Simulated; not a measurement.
Input and command of a plane-wave DFT calculation:

```yaml
crystal:
  lattice:
    - [0.0, 3.380930856, 3.380930856]
    - [3.380930856, 0.0, 3.380930856]
    - [3.380930856, 3.380930856, 0.0]
  atoms:
    - { symbol: Zn, position: [0.0, 0.0, 0.0] }
    - { symbol: W, position: [0.75, 0.75, 0.75] }
    - { symbol: O, position: [0.375, 0.875, 0.375] }
    - { symbol: O, position: [0.375, 0.375, 0.875] }
    - { symbol: O, position: [0.375, 0.375, 0.375] }
    - { symbol: O, position: [0.875, 0.375, 0.375] }
basis:
  ecutwfc: 420
kpoints:
  mp_grid: { grid: [6, 6, 6] }
hamiltonian:
  xc: pbe
scf:
  occupations: { method: gaussian, width: 0.1 }
  lower_state_search: "off"
output:
  forces: true
  stress: true
  eigenvalues: true
```

```bash
dft run input.yaml --threads 1 --pin off --max-ram 2560MiB --backend cpu --events-out ev --progress --plain --runs-dir out
```

Processor: Arm Neoverse V1, 1 thread, on a host shared with other jobs.

**Question.** How long does it run, and how much memory does it take?

**Answer.** About 3.6 s on 1 thread of Arm Neoverse V1 (shared host), peak memory 0.31 GiB. It solves 31 bands at 16 k points (the mesh reduced by symmetry) with about 1459 plane waves, in 7 SCF iterations.
